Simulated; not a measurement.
NaFeO2-type KScO2

Level of theory: DFT, PBEsol, scalar-relativistic, no spin polarisation; plane waves to 420 eV with PAW datasets, Γ-centred 12×12×12 mesh, 0.05 eV Gaussian smearing. The datasets are the program's generated set soft_2.

```
CELL_PARAMETERS angstrom
1.59960 0.92353 6.05586
-1.59960 0.92353 6.05586
0.00000 -1.84706 6.05586
ATOMIC_POSITIONS crystal
K 0.50000 0.50000 0.50000
Sc 0.00000 0.00000 0.00000
O 0.27377 0.27377 0.27377
O 0.72623 0.72623 0.72623
```

The structure was built from a prototype; whether the compound forms in it isn't claimed.

The cell is relaxed to zero pressure at this level.

The cell has space group R-3m (read at 0.01 Å). In it the stress is 0.00, 0.00, 0.02, 0.00, 0.00, 0.00 GPa and the largest force component 0.000 eV/Å. Each change below starts from this cell, without further relaxation. Stress is in GPa, positive in compression, in the order xx, yy, zz, yz, xz, xy; energies are counted from the cell above.

Question: What happens when atom 4 (O) is moved by 0.20 Å along z?

Answer: The energy changes by 220.1 meV per cell, and the force on it along the shift is -2.168 eV/Å (−F/u = 10.84 eV/Å²). Stress: -1.82, -1.82, -4.59, 0.00, 0.00, 0.00. The gap on the mesh goes from 3.62 eV to 3.30 eV.
| atom | Fx (eV/Å) | Fy | Fz |
| --- | --- | --- | --- |
| K1 | 0.000 | 0.000 | 0.102 |
| Sc2 | 0.000 | 0.000 | 1.164 |
| O3 | 0.000 | 0.000 | 0.902 |
| O4 | 0.000 | 0.000 | -2.168 |
In a harmonic crystal the energy would rise by −½F·u = ½ × 10.84 × 0.20² eV = 216.8 meV, which matches.

Question: A single strain component, atoms carried along, gave the stress 2.53, 0.79, 0.65, 0.11, 0.00, 0.00. Which component, and about how large?

Answer: An engineering strain of -1 % in xx; the energy changes by 4.2 meV per cell.

Semilocal functionals underestimate band gaps, commonly by a third or more.

Timing: 3 timed runs behind this (PBEsol single point; inputs of 4 atoms) took 8.2 to 22 s of wall time each, on 4 threads (processor not recorded). The program was a development build.
